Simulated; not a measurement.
Theory: DFT PBE, scalar-relativistic, plane waves, PAW. All cells share a 420 eV cutoff and Γ-centred k meshes spaced at most about 0.3 Å⁻¹ (about 0.25 or finer for metals, 2π included). No spin polarisation.

Temperature and zero-point effects are left out.

Two relaxed structures of MgBe2Te2O:

A. Space group P4mm (No. 99), tetragonal, a = 3.679 Å, c = 10.108 Å. Around Mg lie 4 Te at 2.76 Å and 1 Te at 3.07 Å; around Be lie 2 O at 1.90 Å and 2 Te at 2.43 Å; Te on its first site has 4 Mg at 2.76 Å; around Te on its second site lie 4 Be at 2.43 Å and 1 Mg at 3.07 Å; around O lie 4 Be at 1.90 Å.

B. Space group P-4m2 (No. 115), tetragonal, a = 3.331 Å, c = 10.560 Å. Mg has 4 O at 2.36 Å; Be has 5 Te at 2.43–2.54 Å and 4 Be at 2.79 Å; Te is surrounded by 5 Be at 2.43–2.54 Å; around O lie 4 Mg at 2.36 Å.

Question: Which would you expect to be lower, and how large is the difference?

Answer: A is lower, by 255 meV/atom. A has space group P4mm (No. 99), 22.8 Å³/atom and no gap on its mesh; B has space group P-4m2 (No. 115), 19.5 Å³/atom and no gap. Counting O or Te atoms around Be and Mg (for each partner element, those within 1.25 times its shortest distance or 1.15 times the sum of covalent radii, where it is the nearest in units of that sum or under 1.3; a plus sign parts groups by distance over the sum of covalent radii), A has Mg 5, Be 2+2 and B has Mg 4, Be 5. Both come from invented guesses.

No dispersion correction is applied, so the spacing and binding between layers, chains or molecules are poorly described (P4mm, P-4m2), and this can change margins and order among such cells. Spin–orbit coupling, which can matter for Te, is left out. Cells relaxed within their symmetry can be saddle points.
